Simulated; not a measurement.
**Structure optimisation: platinum, omega (AlB2-type)**

Method: DFT, PBE, plane waves (420 eV) with PAW, scalar-relativistic.

k-point mesh 8×8×12, Fermi-Dirac smearing 0.1 eV, no spin polarisation. Cell and atoms relax.

Starting structure:

```yaml
crystal:
  lattice:
    - [4.40203, 0.00000, 0.00000]
    - [-2.20101, 3.81227, 0.00000]
    - [0.00000, 0.00000, 2.69844]
  atoms:
    - { symbol: Pt, position: [0.00000, 0.00000, 0.00000] }
    - { symbol: Pt, position: [0.33333, 0.66667, 0.50000] }
    - { symbol: Pt, position: [0.66667, 0.33333, 0.50000] }
```

Task: What cell does the relaxation end in?

Result: P6/mmm with a = 4.534 Å, c = 2.703 Å (c/a = 0.596); 16.04 Å³ per atom against 15.09 at the start (6.3 %).

Task: How much energy does the relaxation gain?

Result: 56.4 meV per atom.

Path of the relaxation (the plane waves are chosen anew near the end, which can shift the energy a little):

```json
{"step": "0", "E − E(final) (meV/atom)": "56.41", "V (Å³/atom)": "15.095", "P (GPa)": "17.05", "max force (eV/Å)": "0.000"}
{"step": "1", "E − E(final) (meV/atom)": "33.73", "V (Å³/atom)": "16.947", "P (GPa)": "-11.00", "max force (eV/Å)": "0.000"}
{"step": "2", "E − E(final) (meV/atom)": "1.45", "V (Å³/atom)": "16.185", "P (GPa)": "-2.00", "max force (eV/Å)": "0.000"}
{"step": "3", "E − E(final) (meV/atom)": "0.40", "V (Å³/atom)": "16.025", "P (GPa)": "0.24", "max force (eV/Å)": "0.000"}
{"step": "4", "E − E(final) (meV/atom)": "0.38", "V (Å³/atom)": "16.043", "P (GPa)": "-0.01", "max force (eV/Å)": "0.000"}
{"step": "5", "E − E(final) (meV/atom)": "0.00", "V (Å³/atom)": "16.043", "P (GPa)": "-0.04", "max force (eV/Å)": "0.000"}
{"step": "6", "E − E(final) (meV/atom)": "0.00", "V (Å³/atom)": "16.040", "P (GPa)": "0.00", "max force (eV/Å)": "0.000"}
{"step": "7", "E − E(final) (meV/atom)": "0.00", "V (Å³/atom)": "16.040", "P (GPa)": "0.00", "max force (eV/Å)": "0.000"}
```

Run time: the PBE relaxation behind this (3 atoms in its input) took 42 s of wall time on one thread of Intel Xeon Platinum 8259CL (Skylake/Cascade Lake). Launch command: `dft run input.yaml --threads 1 --pin off --max-ram 3584MiB --backend cpu --events-out ev --progress --plain --runs-dir out`. The host was shared, so the time is rough. The program was a development build.
